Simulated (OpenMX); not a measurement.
The system is TePd.

```
Pd Te
1.0
     4.03477    0.00000    0.00000
    -2.01739    3.49422    0.00000
     0.00000    0.00000    3.93774
Pd Te
1 1
Direct
  0.00000 0.00000 0.00000
  0.66667 0.33333 0.50000
```

Measurements of this composition are mostly on another form, of space group No. 194.

Base run:

- Program: OpenMX 3.8.5
- Functional: PBE
- Potentials or basis: OpenMX 2013 PBE set, Pd7.0-s3p2d2, Te7.0-s3p2d2f1, grid cutoff 500 Ry
- k mesh: 7 × 7 × 5
- Occupations: fermi-dirac, width 0.05 eV
- Spin: no spin polarisation

Its results: band gap on the k mesh none (metal or under the smearing width); pressure -10.0 GPa; largest force 0.005 eV/Å.

Task: The run is repeated on the same cell with these changes: dispersion from none to D3. What comes out?

Result: Band gap on the k mesh none (metal or under the smearing width); pressure -11.8 GPa; largest force 0.005 eV/Å.

Dispersion adds attraction, which lowers the pressure at fixed volume and, as a term added to the energy, leaves the levels alone.

Caveats: the basis of atomic orbitals isn't converged, which shifts pressures, moduli and gaps; pairwise dispersion overbinds metals, which lowers pressure and volume (some runs).

Not every run made on this cell is shown here.

Wall time of the runs with 2 atoms in the input: PBE+D3 single point, 73 s; PBE single point, 73 s. They ran on one thread of Arm Neoverse V2. Each time covers all that its run computed. The hosts were shared, so the times are rough.
